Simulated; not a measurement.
Input

```yaml
crystal:
  lattice:
    - [3.5829223926, 0.0, 0.0]
    - [-1.7914611963, 3.1029018118, 0.0]
    - [0.0, 0.0, 5.8807326868]
  atoms:
    - { symbol: Yb, position: [0.3333333333, 0.6666666667, 0.25] }
    - { symbol: Yb, position: [0.6666666667, 0.3333333333, 0.75] }
hamiltonian:
  xc: pbe
  pseudopotentials:
    kind: paw
    paw:
      Yb: "pseudopotentials/Yb.paw"
basis:
  ecutwfc: 420
  fft_grid_basis: typed
kpoints:
  mp_grid: { grid: [16, 16, 9], shift: [0, 0, 0] }
magnetization:
  spin_polarized: false
scf:
  occupations: { method: fermi_dirac, width: 0.1 }
output:
  stress: true
```

Output

```
band count auto-derived: 30 (N_el = 48.0; filled up to band 24; 29 by the electrons, moments and atoms)
Engine: dft, x86_64-unknown-linux-gnu
Pseudopotentials: kind: paw
Pseudopotential: Yb, paw, valence charge 24, recommended cutoff 420 eV (normal) 
Functional definition: PBE
  parameter kappa = 0.804
  parameter beta = 0.06672455060314922
  exchange = pbe_x(kappa = kappa, mu = beta*pi^2/3)
  correlation = pbe_c(beta = beta)
Crystal: 2 atoms, lattice volume = 65.379 Å³
Basis set: ecut = 420 eV, 1285 PW (Γ)
Bands: 30, of which v1, the nominal top of the filled ones, is band 24 counted from 1 (23 counted from 0)
Symmetry: 24 space group operations
Space group: P63/mmc (ITA 194), of the structure as read, at distance tolerance 4.0e-5 Å
k-points: 150 of 2304
Non-local potential: Yb, projectors of the file, l = 0: 3, l = 1: 2, l = 2: 2, l = 3: 3
PAW form: soft (Blöchl's): semilocal exchange-correlation on the pseudo side does not see the compensation charge
PAW one-centre angular grid: Yb, 590 points (default); XC on 64 Gauss nodes
Initial density: superposition of atomic densities (neutral atoms: chi_scale 0, normalization atom), corrected by the library's trained network
Initial wavefunctions: pseudopotential atomic-orbital guess
Functional: x = pbe(κ = 0.804, μ = 0.2195149727645171), c = pbe(β = 0.06672455060314922)
SCF iter   1: F=—  HF=-27590.101640 eV  |F-HF|=—  |Δ(HF+E_count)|=         —  Δρ=2.35e-3  dr2=3.50e-3  ethr=1.77e-3  ⟨swp⟩=5.6  Hψ=17685  notcnv=0
SCF iter   2: F=—  HF=-27590.090344 eV  |F-HF|=—  |Δ(HF+E_count)|=   1.13e-2  Δρ=1.70e-3  dr2=2.01e-3  ethr=7.29e-6  ⟨swp⟩=3.0  Hψ=10379  notcnv=0
SCF iter   3: F=—  HF=-27590.088878 eV  |F-HF|=—  |Δ(HF+E_count)|=   1.47e-3  Δρ=6.24e-4  dr2=3.83e-4  ethr=4.19e-6  ⟨swp⟩=1.0  Hψ=4499  notcnv=0  defer=1
SCF iter   4: F=—  HF=-27590.088629 eV  |F-HF|=—  |Δ(HF+E_count)|=   2.49e-4  Δρ=2.67e-4  dr2=6.62e-5  ethr=7.98e-7  ⟨swp⟩=2.7  Hψ=8141  notcnv=0  defer=1
SCF iter   5: F=—  HF=-27590.088621 eV  |F-HF|=—  |Δ(HF+E_count)|=   7.71e-6  Δρ=9.18e-5  dr2=5.56e-6  ethr=1.38e-7  ⟨swp⟩=1.9  Hψ=5898  notcnv=0  defer=1
SCF iter   6: F=—  HF=-27590.088620 eV  |F-HF|=—  |Δ(HF+E_count)|=   1.48e-6  Δρ=2.19e-5  dr2=3.06e-7  ethr=1.16e-8  ⟨swp⟩=2.1  Hψ=7681  notcnv=0  defer=1
SCF iter   7: F=—  HF=-27590.088620 eV  |F-HF|=—  |Δ(HF+E_count)|=   2.75e-7  Δρ=1.38e-5  dr2=4.15e-8  ethr=2.08e-10  ⟨swp⟩=6.7  Hψ=24720  notcnv=0
SCF iter   8: F=-27590.088619 eV  HF=-27590.088619 eV  |F-HF|=1.28e-9  |Δ(HF+E_count)|=   6.54e-8  Δρ=3.51e-6  dr2=3.56e-9  ethr=8.64e-11  ⟨swp⟩=5.4  Hψ=20247  notcnv=0
SCF 1 converged in 8 iterations: F = -27590.088619 eV  dr2 = 3.56e-9
SCF converged after 8 iterations
Free energy (F): -27590.088619 eV
Harris-Foulkes:  -27590.088619 eV  (|F-HF|=1.28e-9)
Internal energy: -27589.910889 eV  (E = F + TS)
E sigma→0 (E₀):  -27589.999754 eV
Entropy (-TS):   -0.177731 eV (-88.865 meV/atom)
Fermi energy:    11.848749 eV
--- Per-component energies (eV) ---
  E_band       = 52.679082
  E_kinetic    = 712.891248
  E_local      = -12159.116220  (includes V_loc(G=0)·N_el)
  E_nonlocal   = 1092.463521
  E_hartree    = 5287.325004
  E_xc         = -328.111132
  E_vxc        = -408.660325  (∫ρ·V_xc dr)
  E_paw        = -14703.431517  (= ΣΔE_a)
  E_vpaw       = 240.453674  (= ΣTr[D̂ρ^β])
  E_aug_tail   = 0.000006  (compensation charges beyond the density's cutoff)
  E_ewald      = -7491.931799
  E_smearing   = -0.177731  (= −TS)
  E_closure    = 0.000000  (closes the sum)
  Σ components = -27590.088619   (vs F -27590.088619, Δ=0.00e0)
--- Stress (GPa, compression-positive) ---
        1.727245       0.000000       0.000000
        0.000000       1.727245       0.000000
        0.000000       0.000000       1.772960
  P = ⅓ Tr σ = 1.7425 GPa (17.425 kbar)
```

Time and hardware: the PBE equation of state behind this (2 atoms in its input) took 23 s (wall time) on one thread (processor not recorded). The program was a development build.
